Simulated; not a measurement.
# LaNbO4 (scheelite): other levels of theory at one geometry

Aim: keep the cell of LaNbO4 (scheelite) fixed and change the level of theory, to see how the gap and the pressure move.

Method: DFT at several levels, plane waves, PAW.

1 further run of the same task is left out (it didn't finish).

### 1 Starting point

The structure is tetragonal, space group I4_1/a (No. 88). Conventional cell: a = 5.432 Å, b = 5.432 Å, c = 11.740 Å, α = 90.00°, β = 90.00°, γ = 90.00°. Around Nb (site symmetry -4) lie 4 O at 1.88 Å. Around La (site symmetry -4) lie 8 O at 2.52 to 2.53 Å. Around O (site symmetry 1) lie 1 Nb at 1.88 Å and 2 La at 2.52 to 2.53 Å.

Structure file:

```
CELL_PARAMETERS angstrom
-2.71610 2.71610 5.86998
2.71610 -2.71610 5.86998
2.71610 2.71610 -5.86998
ATOMIC_POSITIONS crystal
Nb 0.25000 0.75000 0.50000
Nb 0.50000 0.50000 0.00000
La 0.75000 0.25000 0.50000
La 0.00000 0.00000 0.00000
O 0.08928 0.99315 0.41242
O 0.58073 0.67685 0.58758
O 0.74315 0.83073 0.40388
O 0.42685 0.33928 0.59612
O 0.66072 0.25685 0.08758
O 0.16927 0.57315 0.91242
O 0.00685 0.41927 0.09612
O 0.32315 0.91072 0.90388
```

This cell comes from an earlier session at PBE: 14.435 Å³/atom at 0.00 GPa, on a 6×6×6 mesh, gap on the mesh 4.16 eV.

Levels to run: PBE+SOC; r²SCAN; PBEsol; LDA. Hardware: 4 threads of Arm Neoverse V1, shared host.

### 2 PBE+SOC

Contents of input.yaml:

```yaml
crystal:
  lattice:
    - [-2.7161015597, 2.7161015597, 5.8699776573]
    - [2.7161015597, -2.7161015597, 5.8699776573]
    - [2.7161015597, 2.7161015597, -5.8699776573]
  atoms:
    - { symbol: Nb, position: [0.25, 0.75, 0.5] }
    - { symbol: Nb, position: [0.5, 0.5, 0.0] }
    - { symbol: La, position: [0.75, 0.25, 0.5] }
    - { symbol: La, position: [0.0, 0.0, 0.0] }
    - { symbol: O, position: [0.0892758293, 0.993150848, 0.4124234546] }
    - { symbol: O, position: [0.5807273934, 0.6768523747, 0.5875765454] }
    - { symbol: O, position: [0.743150848, 0.8307273934, 0.4038750187] }
    - { symbol: O, position: [0.4268523747, 0.3392758293, 0.5961249813] }
    - { symbol: O, position: [0.6607241707, 0.256849152, 0.0875765454] }
    - { symbol: O, position: [0.1692726066, 0.5731476253, 0.9124234546] }
    - { symbol: O, position: [0.006849152, 0.4192726066, 0.0961249813] }
    - { symbol: O, position: [0.3231476253, 0.9107241707, 0.9038750187] }
basis:
  ecutwfc: 420
  ecutrho_ratio: 4
kpoints:
  mp_grid: { grid: [6, 6, 6] }
hamiltonian:
  xc: pbe
scf:
  occupations: { method: gaussian, width: 0.05 }
output:
  forces: true
  stress: true
  eigenvalues: true
  populations: true
  hubbard: { sites: [{ species: La, l: f }] }
  dos: { projected: true, de: 0.02 }
  write_density: true
  write_potential: true
  elf: true
  volumetric_format: npy
magnetization:
  noncollinear: true
  spin_orbit: true
```

Command:

```
> dft run input.yaml --threads 4 --pin off --max-ram 8192MiB --backend cpu --events-out ev --progress --plain --runs-dir out
```

Standard output, shortened:

```text
Warning: RAYON_NUM_THREADS=4 ignored (pool sized by the plan → 4); use --threads N
La: projections on atomic orbitals take those of the free atom [Kr 4d10] 4f0 5s2 5p6 5d1 6s2, of charge +0.00 (hamiltonian.pseudopotentials.projection_atoms); the dataset's partial waves leave at most 8.5e-6 of an orbital's norm unspanned inside its sphere
[...]
Pseudopotentials: kind: paw_fr
Pseudopotential: Nb, paw_fr, valence charge 13, recommended cutoff 420 eV (normal), Nb.paw#standard-fr
Pseudopotential: La, paw_fr, valence charge 11, recommended cutoff 420 eV (normal), La.paw#standard-fr
Pseudopotential: O, paw_fr, valence charge 6, recommended cutoff 420 eV (normal), O.paw#standard-fr
Functional definition: PBE
[...]
non-collinear run that drives no moment, with spin-orbit: no starting moment large enough to seed its density (crystal.atoms[].spin), no starting occupations that ask for one, no magnetisation constraint and no magnetic field, so the semilocal B_xc is pinned to zero
Crystal: 12 atoms, lattice volume = 173.216 Å³
Basis set: ecut = 420 eV, 3419 PW (Γ), exchange–correlation on 96×96×96 points (8 copies of the dense FFT grid, shifted against one another)
Bands: 120, of which v1, the nominal top of the filled ones, is band 96 counted from 1 (95 counted from 0)
Symmetry: 8 space group operations + 8 with time reversal
Magnetic group: BNS 88.82 (UNI 742), of the structure as read, at distance tolerance 5.6e-5 Å
k-points: 36 of 216
[...]
  atom   1  Nb     0.00000000     0.00000000     0.00000000
  atom   2  Nb    -0.00000000     0.00000000     0.00000000
  atom   3  La     0.00000000    -0.00000000     0.00000000
  atom   4  La     0.00000000     0.00000000     0.00000000
  atom   5  O     -0.00013151    -0.00048578    -0.00049704
  atom   6  O      0.00013151     0.00048578    -0.00049704
  atom   7  O      0.00048578    -0.00013151    -0.00049704
  atom   8  O     -0.00048578     0.00013151    -0.00049704
[...]
--- Stress (GPa, compression-positive) ---
       -0.012487      -0.000000       0.000000
        0.000000      -0.012487       0.000000
       -0.000000       0.000000      -0.015854
  P = ⅓ Tr σ = -0.0136 GPa (-0.136 kbar)
--- Band table (eV; the first three rows and the last of 36) ---
[...]
--- Löwdin populations: 12 sites ---
  site symbol       q [e]
     0     Nb     11.4999
     1     Nb     11.4999
     2     La      9.9793
     3     La      9.9793
     4      O      6.5831
     5      O      6.5831
     6      O      6.5831
     7      O      6.5831
     8      O      6.5831
     9      O      6.5831
    10      O      6.5831
    11      O      6.5831
  spilling = 0.003927 (of n_electrons = 96.000000)
--- Occupation matrices: 2 shells (Löwdin-built; ε = 2.00e-2, provisional) ---
  La2 f_4F: site group S4 (-4)
  La2 f_4F spinor Tr n = 0.2674  λ = 0.011 0.011 0.016 0.016 0.016 0.016 0.017 0.017 0.019 0.019 0.019 0.019 0.035 0.035  [14× z3 0.14 E1/2(0.57)]
  La3 f_4F: site group S4 (-4)
  La3 f_4F spinor Tr n = 0.2674  λ = 0.011 0.011 0.016 0.016 0.016 0.016 0.017 0.017 0.019 0.019 0.019 0.019 0.035 0.035  [14× z3 0.14 E1/2(0.57)]
  Tr n, λ and their labels are of the run-group-symmetrised matrices; stabiliser: 16 of 16 elements of G0×{1,Θ} (closed), max defect 9.5e-17 at τ = 4.2e-3
```

Wall time 99 s (4 threads of Arm Neoverse V1, shared host); peak memory 2.3 GiB.

Result: volume 14.435 Å³/atom, pressure -0.01 GPa, gap on the mesh 4.15 eV.

Counts of states by energy window, in eV from the valence-band top:

| from | to | total | O 2p | Nb 4d | La 4f | La 5d |
| --- | --- | --- | --- | --- | --- | --- |
| -7 | -6 | 0.00 | 0.00 | 0.00 | 0.00 | 0.00 |
| -6 | -5 | 0.00 | 0.00 | 0.00 | 0.00 | 0.00 |
| -5 | -4 | 0.00 | 0.00 | 0.00 | 0.00 | 0.00 |
| -4 | -3 | 10.91 | 6.95 | 2.61 | 0.04 | 0.81 |
| -3 | -2 | 12.46 | 8.89 | 2.16 | 0.13 | 0.62 |
| -2 | -1 | 12.26 | 10.48 | 0.45 | 0.18 | 0.54 |
| -1 | 0 | 12.37 | 11.44 | 0.15 | 0.15 | 0.23 |
| 0 | 1 | 0.00 | 0.00 | 0.00 | 0.00 | 0.00 |
| 1 | 2 | 0.00 | 0.00 | 0.00 | 0.00 | 0.00 |
| 2 | 3 | 0.00 | 0.00 | 0.00 | 0.00 | 0.00 |
| 3 | 4 | 0.00 | 0.00 | 0.00 | 0.00 | 0.00 |

Axes a, b and c in the maps are those of this run's conventional cell (a, b, c = 5.432, 5.432, 11.740 Å).

Density in a lattice plane of the grid's cell (edges 5.43 and 11.74 Å, at 0.000 of the third edge), which holds Nb and La.

Ten even steps from '0' (0.02 e/Å³) to '9' (4.61 e/Å³):
```
331000000013
000000000000
000000000000
000013331000
000023232000
000013331000
000000000000
000100000100
741000000014
992000000029
740000000004
000000000000
000000000000
000004740000
000029992000
000014741000
000100000100
000000000000
331000000013
232000000023
```
Columns run along the first of these edges and rows up along the second, over one cell in 12 and 20 even steps from the bottom left corner. Atoms in the plane (fractional): Nb at (0.50, 0.25), Nb at (0.00, 0.50), La at (0.50, 0.75), La at (0.00, 0.00).

ELF in the same plane.

Ten even steps from '0' (0.01) to '9' (0.85):
```
897000000079
630000000003
000003630000
000079897000
000295059200
000079897000
013213531231
016861016861
972762026727
084110001148
982000000028
001000000010
000010001000
000028982000
001148084110
026727972762
016861016861
531231013213
897000000079
059200000295
```
Columns run along the first of these edges and rows up along the second, over one cell in 12 and 20 even steps from the bottom left corner. Atoms in the plane (fractional): Nb at (0.50, 0.25), Nb at (0.00, 0.50), La at (0.50, 0.75), La at (0.00, 0.00).

Both are smooth fields of the valence electrons: close to the nuclei they are not physical.

Maxima of ELF outside the ion cores: 0.85 in the shell around O, 0.6 Å from O; 0.84 beside O, off the lines to its neighbours, 0.6 Å from O.

### 3 r²SCAN

input.yaml, as its differences from that of step 2:

```diff
@@ -19,3 +19,3 @@
 basis:
-  ecutwfc: 420
+  ecutwfc: 500
   ecutrho_ratio: 4
@@ -24,3 +24,3 @@
 hamiltonian:
-  xc: pbe
+  xc: r2scan
 scf:
@@ -33,3 +33,2 @@
   hubbard: { sites: [{ species: La, l: f }] }
-  dos: { projected: true, de: 0.02 }
   write_density: true
@@ -38,4 +37 @@
   volumetric_format: npy
-magnetization:
-  noncollinear: true
-  spin_orbit: true
```

Command:

```
> dft run input.yaml --threads 4 --pin off --max-ram 8192MiB --backend cpu --events-out ev --progress --plain --runs-dir out
```

Standard output, shortened:

```text
Warning: RAYON_NUM_THREADS=4 ignored (pool sized by the plan → 4); use --threads N
La: projections on atomic orbitals take those of the free atom [Kr 4d10] 4f0 5s2 5p6 5d1 6s2, of charge +0.00 (hamiltonian.pseudopotentials.projection_atoms); the dataset's partial waves leave at most 1.9e-5 of an orbital's norm unspanned inside its sphere
[...]
Pseudopotentials: kind: paw
Pseudopotential: Nb, paw, valence charge 13, recommended cutoff 500 eV (meta_gga), Nb.paw
Pseudopotential: La, paw, valence charge 11, recommended cutoff 500 eV (meta_gga), La.paw
Pseudopotential: O, paw, valence charge 6, recommended cutoff 500 eV (meta_gga), O.paw
Functional definition: r2SCAN
[...]
Crystal: 12 atoms, lattice volume = 173.216 Å³
Basis set: ecut = 500 eV, 4361 PW (Γ), exchange–correlation on 216×216×216 points (64 copies of the dense FFT grid, shifted against one another)
[...]
        0.000003      -2.826124       0.000000
        0.000000       0.000000      -2.739878
  P = ⅓ Tr σ = -2.7974 GPa (-27.974 kbar)
--- Band table (eV; the first three rows and the last of 36) ---
[...]
--- Löwdin populations: 12 sites ---
  site symbol       q [e]
     0     Nb     11.4066
     1     Nb     11.4066
     2     La      9.8961
     3     La      9.8961
     4      O      6.6251
     5      O      6.6251
     6      O      6.6251
     7      O      6.6251
     8      O      6.6251
     9      O      6.6251
    10      O      6.6251
    11      O      6.6251
  spilling = 0.004103 (of n_electrons = 96.000000)
--- Occupation matrices: 2 shells (Löwdin-built; ε = 2.00e-2, provisional) ---
  La2 f_4F: site group S4 (-4)
  La2 f_4F -      Tr n = 0.1225  λ = 0.010 0.015 0.015 0.015 0.017 0.017 0.032  [7× z3 0.14 E(0.57)]
  La3 f_4F: site group S4 (-4)
  La3 f_4F -      Tr n = 0.1225  λ = 0.010 0.015 0.015 0.015 0.017 0.017 0.032  [7× z3 0.14 E(0.57)]
  Tr n, λ and their labels are of the run-group-symmetrised matrices; stabiliser: 16 of 16 elements of G0×{1,Θ} (closed), max defect 6.8e-17 at τ = 4.2e-3
```

It took 20 s on 4 threads of Arm Neoverse V1, shared host; peak memory 1.4 GiB.

This gives: volume 14.435 Å³/atom, pressure -2.80 GPa, gap on the mesh 4.62 eV.

The maps below are laid out on this run's own conventional cell (a, b, c = 5.432, 5.432, 11.740 Å).

Density in a lattice plane of the grid's cell (edges 5.43 and 11.74 Å, at 0.000 of the third edge), which holds Nb and La.

Ten even steps from ' ' (0.02 e/Å³) to '@' (4.59 e/Å³):
```
----..              ..--
                        
                        
        ..------..      
        ::--::--::      
        ..------..      
                        
      ..          ..    
##==..              ..==
%%@@::              ::@@
##==                  ==
                        
                        
          ==##==        
        ::@@%%@@::      
        ..==##==..      
      ..          ..    
                        
----..              ..--
::--::              ::--
```
Columns run along the first of these edges and rows up along the second, over one cell in 12 and 20 even steps from the bottom left corner. Atoms in the plane (fractional): Nb at (0.50, 0.25), Nb at (0.00, 0.50), La at (0.50, 0.75), La at (0.00, 0.00).

ELF in the same plane.

Values, 12 rows by 6 columns:
```
0.83 0.19 0.09 0.02 0.09 0.19
0.02 0.09 0.19 0.83 0.19 0.09
0.01 0.02 0.85 0.02 0.85 0.02
0.03 0.13 0.14 0.83 0.15 0.13
0.26 0.49 0.65 0.02 0.65 0.49
0.05 0.37 0.14 0.01 0.15 0.37
0.26 0.09 0.04 0.03 0.03 0.09
0.03 0.04 0.09 0.26 0.09 0.03
0.01 0.14 0.37 0.05 0.37 0.15
0.02 0.65 0.49 0.26 0.49 0.65
0.83 0.14 0.13 0.03 0.13 0.15
0.02 0.85 0.02 0.01 0.02 0.85
```
Columns run along the first of these edges and rows up along the second, over one cell in 6 and 12 even steps from the bottom left corner. Atoms in the plane (fractional): Nb at (0.50, 0.25), Nb at (0.00, 0.50), La at (0.50, 0.75), La at (0.00, 0.00).

Both are smooth fields of the valence electrons: close to the nuclei they are not physical.

Outside the cores ELF peaks at 0.85 in the shell around O, 0.6 Å from O; 0.84 beside O, off the lines to its neighbours, 0.6 Å from O.

(Continued in part 2 of 2.)
